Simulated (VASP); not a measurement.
A run of VASP 6.6.1 is set up as follows.

Contents of INCAR:

```
SYSTEM = GaN
  ALGO = Fast
  DIPOL = 0.5 0.5 0.500
  EDIFF = 1E-7
  ENCUT = 520
  GGA = PE
  IDIPOL = 3
  ISIF = 2
  ISMEAR = 0
  IVDW = 12
  LASPH = .True.
  LCHARG = .False.
  LDIPOL = .True.
  LREAL = .False.
  LWAVE = .False.
  NBANDS = 16
  NELM = 80
  PREC = Accurate
  SIGMA = 0.02
```

Contents of KPOINTS:

```
k-points
0
Gamma
  12 12 1
  0 0 0
```

File POSCAR:

```
GaN
1.0
    3.2066588448      0.0000000000      0.0000000000
   -1.6033294224      2.7770480208      0.0000000000
    0.0000000000      0.0000000000     28.0000000000
Ga N
1 1
Direct
    0.3333333333      0.6666666667      0.4999999975
    0.6666666667      0.3333333333      0.5000000025
```

Potentials or basis: VASP PAW PBE potentials, release 64 (Ga_d, N).

Launch:

```console
$ cat potpaw_PBE.64/Ga_d/POTCAR potpaw_PBE.64/N/POTCAR > POTCAR
$ mpirun -np 1 vasp_std > vasp.out
```

What does it give for the band gap on the k mesh?

2.19 eV, indirect (least direct gap 2.48 eV).

Predict the dispersion energy per atom.

-0.089 eV.

Time and hardware: the PBE+D3(BJ) single point behind this (2 atoms in its input) took 1.9 min (wall time) on one MPI rank of Intel Xeon Platinum 8488C (Sapphire Rapids). The host was shared with other jobs, which can slow a run.
